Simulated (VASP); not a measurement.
# Be3C (I4/mmm) in VASP: reference runs

How does Be3C come out in PBE? The cell is run as given.

Program: VASP 6.6.1. These are calculated values, not measurements. Logs are shortened: lines on timing, memory, paths and dates and some standing lists are left out, and cuts for length are marked.

## Step 1: Starting point

The structure is tetragonal, space group I4/mmm (No. 139). The conventional cell has a = 3.114 Å, b = 3.114 Å, c = 6.825 Å, α = 90.00°, β = 90.00°, γ = 90.00°. Around Be (site symmetry -4m2) lie 8 Be at 2.20 to 2.31 Å and 4 C at 2.31 Å. Be (site symmetry 4/mmm) has 4 C at 2.20 Å and 8 Be at 2.31 Å as nearest neighbours. Around C (site symmetry 4/mmm) lie 12 Be at 2.20 to 2.31 Å.

The cell was built by a generator and needn't be a form met in nature.

## Step 2: Single point, PBE

INCAR

```
SYSTEM = Be3C
PREC = Accurate
ENCUT = 520
EDIFF = 1E-7
ISMEAR = -1
SIGMA = 0.05
LREAL = .FALSE.
LASPH = .TRUE.
NELM = 80
ALGO = Normal
ISIF = 2
LWAVE = .FALSE.
LCHARG = .FALSE.
GGA = PE
NBANDS = 13
```

KPOINTS

```
Automatic mesh
0
G
  12 12 12
  0 0 0
```

POSCAR

```
Be3C
1.0
   -1.5567908200      1.5567908200      3.4124138800
    1.5567908200     -1.5567908200      3.4124138800
    1.5567908200      1.5567908200     -3.4124138800
Be C
3 1
Direct
    0.7500000000      0.2500000000      0.5000000000
    0.2500000000      0.7500000000      0.5000000000
    0.5000000000      0.5000000000      0.0000000000
    0.0000000000      0.0000000000      0.0000000000
```

Potentials or basis: VASP PAW PBE potentials, release 64 (Be, C).

Command:

```console
cat potpaw_PBE.64/Be/POTCAR potpaw_PBE.64/C/POTCAR > POTCAR
mpirun -np 1 vasp_std > vasp.out
```

OUTCAR:

```text
SYSTEM = Be3C
   PREC = Accurate
   ENCUT = 520
   EDIFF = 1E-7
   ISMEAR = -1
   LREAL = .FALSE.
   LASPH = .TRUE.
   NELM = 80
   ISIF = 2
   GGA = PE

 ion  position               nearest neighbor table
   1  0.750  0.250  0.500-   2 2.20   2 2.20   2 2.20   2 2.20   3 2.31   3 2.31   3 2.31   3 2.31

   2  0.250  0.750  0.500-   1 2.20   1 2.20   1 2.20   1 2.20   3 2.31   3 2.31   3 2.31   3 2.31

   3  0.500  0.500  0.000-   4 2.20   4 2.20   4 2.20   4 2.20   2 2.31   1 2.31   2 2.31   1 2.31
                             2 2.31   2 2.31   1 2.31   1 2.31
   4  0.000  0.000  0.000-   3 2.20   3 2.20   3 2.20   3 2.20

  LATTYP: Found a body centered tetragonal cell.
 ALAT       =     3.1135816400
 C/A-ratio  =     2.1919540096

  Lattice vectors:

 A1 = (  -1.5567908200,   1.5567908200,   3.4124138800)
 A2 = (   1.5567908200,  -1.5567908200,   3.4124138800)
 A3 = (   1.5567908200,   1.5567908200,  -3.4124138800)

Analysis of symmetry for initial positions (statically):
=====================================================================
 Subroutine PRICEL returns:
 Original cell was already a primitive cell.

 Routine SETGRP: Setting up the symmetry group for a
 body centered tetragonal supercell.

 Subroutine GETGRP returns: Found 16 space group operations
 (whereof 16 operations were pure point group operations)
 out of a pool of 16 trial point group operations.

The static configuration has the point symmetry D_4h.

Analysis of symmetry for dynamics (positions and initial velocities):
=====================================================================
 Subroutine PRICEL returns:
 Original cell was already a primitive cell.

 Routine SETGRP: Setting up the symmetry group for a
 body centered tetragonal supercell.

 Subroutine GETGRP returns: Found 16 space group operations
 (whereof 16 operations were pure point group operations)
 out of a pool of 16 trial point group operations.

The dynamic configuration has the point symmetry D_4h.

 Subroutine INISYM returns: Found 16 space group operations
 (whereof 16 operations are pure point group operations),
 and found     1 'primitive' translations

----------------------------------------------------------------------------------------

                                     Primitive cell

  volume of cell :      33.0813

  direct lattice vectors                    reciprocal lattice vectors
    -1.556790820  1.556790820  3.412413880     0.000000000  0.321173528  0.146523844
     1.556790820 -1.556790820  3.412413880     0.321173528  0.000000000  0.146523844
     1.556790820  1.556790820 -3.412413880     0.321173528  0.321173528  0.000000000

  length of vectors
     4.061005270  4.061005270  4.061005270     0.353017949  0.353017949  0.454207959

  position of ions in fractional coordinates (direct lattice)
     0.750000000  0.250000000  0.500000000
     0.250000000  0.750000000  0.500000000
     0.500000000  0.500000000  0.000000000
     0.000000000  0.000000000  0.000000000

  ion indices of the primitive-cell ions
   primitive index   ion index
                 1           1
                 2           2
                 3           3
                 4           4

----------------------------------------------------------------------------------------

 KPOINTS: Automatic mesh

Automatic generation of k-mesh.
 Grid dimensions read from file:
 generate k-points for:   12   12   12

 Generating k-lattice:

  Cartesian coordinates                     Fractional coordinates (reciprocal lattice)
     0.000000000  0.026764461  0.012210320     0.083333333  0.000000000  0.000000000
     0.026764461  0.000000000  0.012210320     0.000000000  0.083333333  0.000000000
     0.026764461  0.026764461  0.000000000     0.000000000  0.000000000  0.083333333

  Length of vectors
     0.029418162  0.029418162  0.037850663

  Shift w.r.t. Gamma in fractional coordinates (k-lattice)
     0.000000000  0.000000000  0.000000000

 Subroutine IBZKPT returns following result:
 ===========================================

 Found    163 irreducible k-points:

 Following reciprocal coordinates:
            Coordinates               Weight
  0.000000  0.000000  0.000000      1.000000
  0.083333  0.000000  0.000000      8.000000
  0.166667  0.000000  0.000000      8.000000
  0.250000  0.000000  0.000000      8.000000
  0.333333  0.000000  0.000000      8.000000
  0.416667  0.000000 -0.000000      8.000000
[... 16 lines left out ...]
  0.500000  0.166667  0.000000     16.000000
 -0.416667  0.166667  0.000000     16.000000
 [... further k-points ...]
   k-points           NKPTS =    163   k-points in BZ     NKDIM =    163   number of bands    NBANDS=     13
   number of dos      NEDOS =    301   number of ions     NIONS =      4
   total plane-waves  NPLWV =  27000
   dimension x,y,z NGX =    30 NGY =   30 NGZ =   30
   dimension x,y,z NGXF=    60 NGYF=   60 NGZF=   60
   ions per type =               3   1
   NGX,Y,Z   is equivalent  to a cutoff of  12.28, 12.28, 12.28 a.u.
   NGXF,Y,Z  is equivalent  to a cutoff of  24.56, 24.56, 24.56 a.u.
 SYSTEM =  Be3C
   PREC   = accura    normal or accurate (medium, high low for compatibility)
   ISTART =      0    job   : 0-new  1-cont  2-samecut
   ICHARG =      2    charge: 1-file 2-atom 10-const
   ISPIN  =      1    spin polarized calculation?
   LNONCOLLINEAR =      F non collinear calculations
   LSORBIT =      F    spin-orbit coupling
   LASPH  =      T    aspherical Exc in radial PAW
   ENCUT  =  520.0 eV  38.22 Ry    6.18 a.u.   7.55  7.55  7.55*2*pi/ulx,y,z
   NELM   =     80;   NELMIN=  2; NELMDL= -5     # of ELM steps
   EDIFF  = 0.1E-06   stopping-criterion for ELM
   LREAL  =      F    real-space projection
   EDIFFG = 0.1E-05   stopping-criterion for IOM
   NSW    =      0    number of steps for IOM
   IBRION =     -1    ionic relax: 0-MD 1-quasi-New 2-CG
   NFREE  =      0    steps in history (QN), initial steepest desc. (CG)
   ISIF   =      2    stress and relaxation
   ISYM   =      2    0-nonsym 1-usesym 2-fastsym
   POTIM  = 0.5000    time-step for ionic-motion
   TEBEG  =    0.0;   TEEND  =   0.0 temperature during run
   PSTRESS=    0.0 pullay stress
   NELECT =      10.0000    total number of electrons
   NUPDOWN=      -1.0000    fix difference up-down
   EMIN   =  10.00;   EMAX   =-10.00  energy-range for DOS
   EFERMI =   0.00;   METHOD = LEGACY
   ISMEAR =    -1;   SIGMA  =   0.05  broadening in eV -4-tet -1-fermi 0-gaus
   EFERMI_NEDOS =   21; number of points for ismear=-14 and -15
   IALGO  =     38    algorithm
   IMIX   =      4    mixing-type and parameters
     AMIX     =   0.40;   BMIX     =  1.00
     AMIX_MAG =   1.60;   BMIX_MAG =  1.00
  volume/ion in A,a.u.               =       8.27        55.81
  Fermi-wavevector in a.u.,A,eV,Ry     =   1.098704  2.076250 16.424283  1.207151
  Thomas-Fermi vector in A             =   2.235086
   LORBIT       =      0    0 simple, 1 ext, 2 COOP (PROOUT), +10 PAW based schemes
   GGA     = PE    functional components
   LHFCALC =     F    Hartree Fock is set to
   AEXX    =    0.0000 exact exchange contribution
   IVDW    =     0    specifies the selected vdW correction
   LEPSILON=     F    determine dielectric tensor
   LRPA    =     F    only Hartree local field effects (RPA)
 non-spin polarized calculation
  energy-cutoff  :      520.00
  volume of cell :       33.08
 maximum number of plane-waves:       910
   NGX = 15   NGY = 15   NGZ = 15

 number of electron      10.0000000 magnetization

 Free energy of the ion-electron system (eV)
  ---------------------------------------------------
  ext. energy  EPLUGINS =         0.00000000
  ---------------------------------------------------
  free energy    TOTEN  =       -17.37324752 eV

  energy without entropy =      -17.36735716  energy(sigma->0) =      -17.37030234

 E-fermi :   6.8574     XC(G=0): -10.8113

 val. band max:        6.8291276647   @ k =  -0.3333   0.1667   0.0833
 cond. band min:       6.8798632689   @ k =  -0.4167   0.1667   0.0833
 fundamental gap:      0.0507356042
 Fermi energy:         6.8573901496

 k-point     1 :       0.0000    0.0000    0.0000
  band No.  band energies     occupation
      1      -7.0454      2.00000
      2       2.1058      2.00000
      3       4.7331      2.00000
      4       5.3334      2.00000
      5       5.3334      2.00000
      6       8.1740      0.00000
      7       8.1740      0.00000
      8       8.9686      0.00000
      9      11.2328      0.00000
     10      12.2993      0.00000
     11      15.7757      0.00000
     12      15.7757      0.00000
     13      17.2925      0.00000

 k-point     2 :       0.0833    0.0000    0.0000
  band No.  band energies     occupation
      1      -6.9572      2.00000
      2       2.0050      2.00000
      3       4.2643      2.00000
      4       5.3499      2.00000
      5       5.5192      2.00000
      6       7.0550      0.03769
      7       8.3601      0.00000
      8      10.1384      0.00000
      9      11.5520      0.00000
     10      12.5674      0.00000
     11      15.2542      0.00000
     12      15.7923      0.00000
     13      17.4247      0.00000

 k-point     3 :       0.1667    0.0000    0.0000
  band No.  band energies     occupation
      1      -6.6960      2.00000
      2       1.7105      2.00000
      3       3.2108      2.00000
      4       5.4215      2.00000
      5       5.4934      2.00000
      6       6.4279      1.99963
      7       8.8781      0.00000
      8      11.2523      0.00000
      9      12.0047      0.00000
     10      13.6549      0.00000
     11      14.1024      0.00000
     12      15.8636      0.00000
     13      17.7090      0.00000
[... 305 lines left out ...]
 k-point    23 :       0.5000    0.1667    0.0000
  band No.  band energies     occupation
      1      -4.6171      2.00000
      2      -1.1906      2.00000
      3       1.6101      2.00000
      4       3.8266      2.00000
      5       4.3741      2.00000
      6       7.7496      0.00000
      7      10.4340      0.00000
      8      11.9724      0.00000
      9      12.2511      0.00000
     10      13.6145      0.00000
     11      15.7377      0.00000
     12      16.1608      0.00000
     13      18.8509      0.00000

 k-point    24 :      -0.4167    0.1667    0.0000
  band No.  band energies     occupation
      1      -5.0148      2.00000
      2      -0.5154      2.00000
      3       2.0279      2.00000
      4       3.7726      2.00000
      5       4.3614      2.00000
      6       7.3649      0.00008
      7       9.3803      0.00000
      8      11.1454      0.00000
      9      13.0086      0.00000
     10      14.0857      0.00000
     11      15.6985      0.00000
     12      17.0574      0.00000
     13      18.7101      0.00000

 [... further k-points ...]
[... 5 lines left out ...]
  --------------------------------------------------------------------------------------
  -------------------------------------------------------------------------------------
  Total       -3.8799934     -3.8799934     -3.8816089      0.0000000     -0.0000000      0.0000000
  in kB     -187.9140959   -187.9140959   -187.9923331      0.0000000     -0.0000000      0.0000000
  external PRESSURE =    -187.9401750 kB  Pullay stress =       0.0000000 kB

 VOLUME and BASIS-vectors are now :
 -----------------------------------------------------------------------------
  energy-cutoff  :      520.00
  volume of cell :       33.08
      direct lattice vectors                 reciprocal lattice vectors
    -1.556790820  1.556790820  3.412413880     0.000000000  0.321173528  0.146523844
     1.556790820 -1.556790820  3.412413880     0.321173528  0.000000000  0.146523844
     1.556790820  1.556790820 -3.412413880     0.321173528  0.321173528  0.000000000

 POSITION                                       TOTAL-FORCE (eV/Angst)
 -----------------------------------------------------------------------------------
     -0.00000      1.55679      1.70621         0.000000     -0.000000     -0.000000
      1.55679     -0.00000      1.70621        -0.000000      0.000000      0.000000
      0.00000      0.00000      3.41241         0.000000      0.000000     -0.000000
      0.00000      0.00000      0.00000         0.000000      0.000000     -0.000000
 -----------------------------------------------------------------------------------
    total drift:                               -0.000000      0.000000     -0.000000

  FREE ENERGIE OF THE ION-ELECTRON SYSTEM (eV)
  ---------------------------------------------------
  free  energy   TOTEN  =       -17.3732475154 eV

  energy  without entropy=      -17.3673571564  energy(sigma->0) =      -17.37030234
```

Run time: 62 s. Hardware: 1 thread of AMD EPYC 7R13 (Zen 3), shared host; peak memory 0.17 GiB.

Results:

```yaml
Free_energy: -17.3732 eV
Pressure: -18.8 GPa
Band_gap_on_the_k_mesh: none (metal or under the smearing width)
```

Levels at points of the mesh, in eV from the Fermi level:
```csv
k point,band 3,band 4,band 5,band 6,band 7,band 8
"(0.00, 0.00, 0.00)",-2.12,-1.52,-1.52,1.32,1.32,2.11
"(0.50, 0.00, 0.00)",-4.60,-4.02,-0.64,2.92,3.39,3.54
"(0.50, 0.50, 0.00)",-6.02,-5.60,-3.47,0.19,1.14,4.08
"(0.50, 0.50, 0.50)",-3.19,-3.19,0.61,3.95,5.13,5.17
```

Caveat: so large a pressure means that the cell lies far from this level's equilibrium, or that cutoff or potentials fall short.
